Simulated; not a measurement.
Level of theory: DFT PBE, scalar-relativistic, plane waves, PAW. All cells share a 420 eV cutoff and Γ-centred k meshes spaced about 0.3 Å⁻¹ or finer (0.25 for metals, 2π included). No spin polarisation.

These relaxed cells of KNaHCl both derive from the rock-salt structure, more or less distorted, and differ in how K and Na are arranged and how H and Cl are arranged on its sites.

Cell 1.

```xyz
8
Lattice="5.5471 0.0000 0.0000 0.0000 5.5471 0.0000 0.0000 0.0000 6.4814" Properties=species:S:1:pos:R:3 pbc="T T T"
K     0.0000    0.0000    3.2407
K     2.7735    2.7735    3.2407
Na    2.7735    0.0000    0.5433
Na    0.0000    2.7735    5.9381
H     0.0000    2.7735    3.7061
H     2.7735    0.0000    2.7753
Cl    0.0000    0.0000    0.0000
Cl    2.7735    2.7735    0.0000
```

Cell 2.

```xyz
8
Lattice="4.0460 0.0000 0.0000 0.0000 5.6802 0.0000 0.0000 0.0000 8.1557" Properties=species:S:1:pos:R:3 pbc="T T T"
K     0.0000    0.0000    4.9727
K     2.0230    2.8401    3.1830
Na    0.0000    0.0000    1.1110
Na    2.0230    2.8401    7.0447
H     2.0230    0.0000    2.9416
H     0.0000    2.8401    5.2141
Cl    2.0230    0.0000    7.2589
Cl    0.0000    2.8401    0.8968
```

Problem. Which ordering is lower in energy, and by how much?

Solution. Cell 1 (P4/nmm) is lower; cell 2 (Pmmn) lies 17 meV/atom higher. Cell 1, 24.9 Å³/atom, gap 3.46 eV on its mesh: K has 4 H at 2.81 Å, 2 Cl at 3.24 Å and 4 Na at 3.87 Å; Na is surrounded by 1 H at 2.23 Å, 4 Cl at 2.83 Å and 4 K at 3.87 Å; H has 1 Na at 2.23 Å and 4 K at 2.81 Å; around Cl lie 4 Na at 2.83 Å and 2 K at 3.24 Å. Cell 2, 23.4 Å³/atom, gap 4.05 eV on its mesh: K has 4 H at 2.85–2.87 Å, 2 Cl at 3.05 Å, 5 Na at 3.86–4.06 Å, 6 K at 3.92–4.05 Å and 1 Na at 4.29 Å; Na has 2 H at 2.73 Å, 4 Cl at 2.85 Å, 5 K at 3.86–4.06 Å, 6 Na at 4.05–4.13 Å and 1 K at 4.29 Å; H has 2 Na at 2.73 Å and 4 K at 2.85–2.87 Å; Cl is surrounded by 4 Na at 2.85 Å and 2 K at 3.05 Å. Another cell of the search lies lower still, by 23 meV/atom.

Kohn–Sham gaps at this level usually fall short of measured ones. With hydrogen, zero-point motion can shift such differences by 10 meV/atom or more. With atoms moved at random, cell 1 came back. Cell 2 had no clear such test and can be a saddle point. Other orderings may lie lower.

Run times: 3 of the runs behind this (PBE cell relaxation; inputs of 8 atoms) took 34 to 60 s of wall time each, on one thread of Arm Neoverse V1. Launch command: `dft run input.yaml --threads 1 --pin off --max-ram 2560MiB --backend cpu --events-out ev --progress --plain --runs-dir out`. The hosts were shared with other jobs. The program was a development build.
